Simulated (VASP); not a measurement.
Set up this calculation in VASP 6.6.1, as the native input.

```
Task                   : single point
Functional             : PBE
Potentials or basis    : VASP PAW PBE potentials, release 64 (C, H)
Cutoff                 : 400 eV
k mesh                 : 1 × 1 × 1
Occupations            : gaussian, width 0.01 eV
Spin                   : no spin polarisation
Further INCAR settings : ALGO = Normal; EDIFF = 1e-06; ISYM = 0
```

The structure of CH4 lies in POSCAR:

```
H4C                                     
1.0
   12.2281593986      0.0000000000      0.0000000000
    0.0000000000     12.7281593986      0.0000000000
    0.0000000000      0.0000000000     13.2281593986
  C               H             
     1     4
Selective dynamics
Direct
     0.4999999746000015    0.5039282365999966    0.5000000189000033   F   F   F
     0.5175708269184045    0.4283349468105569    0.5363496100524913   T   T   T
     0.5626918526272578    0.5613365026359454    0.5215855742804186   T   T   T
     0.4194438229631525    0.5320815085159358    0.5244263268415585   T   T   T
     0.5002936827272529    0.4939601887540403    0.4176372127277979   T   T   T
```

One way to write it, as run:

INCAR

```
PREC = Accurate ; ENCUT = 400
EDIFF = 1E-6 ; ISMEAR = 0
SIGMA = 0.01 ; LREAL = F
LASPH = T ; NELM = 60
ALGO = Normal ; ISIF = 2
LWAVE = F ; LCHARG = F
GGA = PE ; ISYM = 0
```

KPOINTS

```
Automatic mesh
0
Gamma
  1 1 1
```

Potentials or basis: VASP PAW PBE potentials, release 64 (C, H).

Launch:

```sh
$ cat potpaw_PBE.64/C/POTCAR potpaw_PBE.64/H/POTCAR > POTCAR
$ mpirun -np 1 vasp_gam > vasp.out
```

Results of the run:

- Gap between the frontier levels: 8.90 eV

Wall time 43 s on 1 thread of AMD EPYC 9R45 96-Core Processor (Zen 5), on a shared host, peak memory 0.97 GiB.
